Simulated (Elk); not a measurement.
## Band table of a virtual crystal with nuclear charges 72.00, 7.10

```
cell (Å)
  0.0000 2.1113 2.1113
  2.1113 0.0000 2.1113
  2.1113 2.1113 0.0000
atom  nuclear charge  fractional position
  1  72.00  0.0000 0.0000 0.0000
  2  7.10  0.5000 0.5000 0.5000
```

This is a prototype cell at a chosen volume, and whether it is the ground state is a separate question.

All numbers are PBE results (scalar-relativistic) from Elk 11.2.3 (with local patches), with a Γ-centred 12×12×12 k mesh, Fermi–Dirac smearing of 0.054 eV, R·Kmax = 7.5, lmax = 8, sphere radii Hf 1.90, Z=7.10 1.90 bohr, no spin polarisation. Methods: all-electron APW+lo with Dirac cores.

This run: nuclear charges 72 and 7.1.

Fractional nuclear charges stand for the mean of neighbouring elements (virtual-crystal approximation).

Spin–orbit coupling is left out of the bands (the Dirac cores keep it), which matters for the heavy atoms. Elk's basis wasn't converged run by run.

Path points, in fractions of the reciprocal vectors: Γ (0.000, 0.000, 0.000), X (0.500, 0.000, 0.500), U (0.625, 0.250, 0.625), K (0.375, 0.375, 0.750), L (0.500, 0.500, 0.500), W (0.500, 0.250, 0.750). The distance column jumps between branches of the path. Levels in eV from the Fermi level; bands 5 to 21, counted from the lowest band of the run. The gap is zero.

```
# k(1/Å) point b5 b6 b7 b8 b9 b10 b11 b12 b13 b14 b15 b16 b17 b18 b19 b20 b21
0.000 Γ -19.35 -12.22 -12.22 -12.22 -12.10 -11.93 -11.93 -11.93 -3.57 -3.57 -3.57 -0.77 -0.77 -0.77 2.36 2.36 3.22
0.213 - -19.11 -12.21 -12.20 -12.20 -12.08 -11.93 -11.93 -11.93 -4.65 -3.83 -3.83 -1.11 -0.16 -0.16 2.47 3.02 4.11
0.425 - -18.53 -12.19 -12.16 -12.16 -12.05 -11.94 -11.94 -11.93 -6.44 -4.22 -4.22 -1.95 1.23 1.23 2.81 3.51 6.69
0.638 - -17.96 -12.14 -12.14 -12.13 -12.05 -11.97 -11.97 -11.96 -7.71 -4.44 -4.44 -2.93 2.93 2.93 3.33 4.18 9.21
0.850 - -17.78 -12.12 -12.12 -12.03 -12.02 -11.99 -11.99 -11.98 -7.96 -4.45 -4.45 -3.82 3.95 4.64 4.64 5.07 10.76
1.063 - -18.00 -12.10 -12.10 -12.00 -11.99 -11.99 -11.98 -11.98 -7.20 -4.52 -4.31 -4.31 4.58 5.99 5.99 6.12 11.04
1.275 - -18.30 -12.10 -12.10 -12.01 -12.00 -11.99 -11.99 -11.95 -6.11 -4.96 -4.14 -4.14 5.06 6.73 6.73 7.15 10.58
1.488 X -18.44 -12.10 -12.10 -12.02 -12.01 -11.97 -11.97 -11.93 -5.60 -5.10 -4.07 -4.07 5.24 6.94 6.94 7.66 10.46
1.663 - -18.32 -12.10 -12.09 -12.01 -12.00 -11.97 -11.97 -11.93 -5.64 -5.52 -4.37 -3.64 5.72 6.48 6.76 7.84 10.99
1.839 - -17.98 -12.11 -12.08 -12.01 -12.00 -11.97 -11.97 -11.94 -6.35 -5.77 -5.08 -2.68 5.54 6.24 6.94 8.13 11.35
2.014 U -17.52 -12.12 -12.05 -12.02 -12.01 -11.99 -11.95 -11.94 -7.32 -5.95 -5.91 -1.31 4.52 5.45 8.00 8.51 11.95
2.925 K -17.52 -12.12 -12.05 -12.02 -12.01 -11.99 -11.95 -11.94 -7.32 -5.95 -5.91 -1.31 4.52 5.45 8.00 8.51 11.95
3.123 - -16.99 -12.09 -12.02 -12.02 -12.01 -11.97 -11.94 -11.91 -8.34 -6.70 -6.12 0.64 3.43 4.38 7.33 10.18 12.97
3.320 - -16.64 -12.07 -12.05 -12.02 -12.00 -11.96 -11.95 -11.89 -9.00 -7.19 -6.18 2.44 2.71 3.24 6.42 11.06 11.73
3.517 - -16.68 -12.08 -12.07 -12.04 -12.00 -11.99 -11.97 -11.95 -8.97 -7.28 -6.05 1.56 2.13 4.10 5.51 9.34 10.66
3.714 - -17.13 -12.13 -12.11 -12.08 -12.02 -12.01 -11.98 -11.95 -8.25 -6.94 -5.70 0.80 1.15 3.88 4.45 7.87 9.18
3.912 - -17.85 -12.20 -12.15 -12.14 -12.05 -11.98 -11.96 -11.94 -7.07 -6.22 -5.13 0.18 0.34 2.38 3.64 6.57 7.14
4.109 - -18.59 -12.22 -12.18 -12.18 -12.08 -11.95 -11.94 -11.93 -5.66 -5.19 -4.45 -0.30 -0.27 0.84 3.08 4.99 5.02
4.306 - -19.14 -12.22 -12.21 -12.20 -12.08 -11.94 -11.93 -11.92 -4.27 -4.11 -3.83 -0.64 -0.63 -0.27 2.63 3.17 3.69
4.504 Γ -19.35 -12.22 -12.22 -12.22 -12.10 -11.93 -11.93 -11.93 -3.57 -3.57 -3.57 -0.77 -0.77 -0.77 2.36 2.36 3.22
4.718 - -19.10 -12.22 -12.20 -12.20 -12.09 -11.93 -11.93 -11.93 -4.30 -4.09 -4.09 -0.51 -0.47 -0.47 3.05 3.05 3.70
4.933 - -18.45 -12.22 -12.16 -12.16 -12.07 -11.96 -11.96 -11.91 -5.79 -5.15 -5.15 -0.08 0.30 0.30 4.67 4.67 4.85
5.148 - -17.56 -12.20 -12.12 -12.12 -12.04 -11.99 -11.99 -11.93 -7.37 -6.20 -6.20 0.55 1.40 1.40 6.08 6.65 6.65
5.363 - -16.66 -12.12 -12.06 -12.06 -12.01 -12.00 -12.00 -11.93 -8.81 -7.04 -7.04 1.51 2.72 2.72 6.76 8.63 8.63
5.577 - -15.97 -12.04 -12.04 -12.03 -11.97 -11.97 -11.93 -11.92 -9.96 -7.59 -7.59 2.80 3.93 3.93 6.32 10.28 10.28
5.792 L -15.70 -12.05 -12.05 -12.01 -11.96 -11.96 -11.93 -11.76 -10.49 -7.77 -7.77 3.78 4.46 4.46 5.53 11.07 11.07
5.968 - -15.83 -12.04 -12.04 -11.99 -11.96 -11.96 -11.94 -11.77 -10.29 -7.67 -7.60 3.58 3.61 4.49 6.53 10.96 10.96
6.143 - -16.18 -12.06 -12.03 -11.99 -11.98 -11.96 -11.96 -11.83 -9.73 -7.37 -7.20 2.55 3.04 4.77 7.75 10.60 10.86
6.318 - -16.62 -12.08 -12.03 -12.00 -12.00 -11.98 -11.95 -11.87 -8.98 -6.93 -6.73 1.79 2.27 5.31 8.19 9.98 11.53
6.494 - -17.03 -12.09 -12.04 -12.03 -12.01 -11.99 -11.95 -11.90 -8.21 -6.47 -6.35 1.33 1.60 6.00 7.90 9.20 12.96
6.669 - -17.31 -12.11 -12.04 -12.04 -12.00 -11.99 -11.93 -11.91 -7.61 -6.15 -6.13 1.12 1.19 6.67 7.53 8.55 13.24
6.844 W -17.40 -12.10 -12.00 -12.00 -11.98 -11.98 -11.91 -11.91 -7.37 -6.06 -6.06 1.08 1.08 6.98 7.38 8.30 13.25
7.030 - -17.58 -12.11 -12.06 -12.01 -11.99 -11.98 -11.93 -11.93 -6.93 -6.05 -5.95 -0.66 2.92 6.98 7.10 8.45 12.60
7.216 - -17.96 -12.10 -12.09 -12.02 -12.01 -11.97 -11.97 -11.94 -5.85 -5.85 -5.79 -2.19 4.71 6.50 6.95 8.38 11.56
7.402 - -18.30 -12.10 -12.10 -12.01 -12.01 -11.97 -11.97 -11.93 -5.65 -5.46 -4.64 -3.43 5.71 6.24 6.95 7.89 11.04
7.588 X -18.44 -12.10 -12.10 -12.02 -12.01 -11.97 -11.97 -11.93 -5.60 -5.10 -4.07 -4.07 5.24 6.94 6.94 7.66 10.46
```

The Elk run behind this (2 atoms in its input) took 33 s (wall time) on one thread of Arm Neoverse V1. Command: `OMP_NUM_THREADS=1 elk`. The host was shared with other jobs.
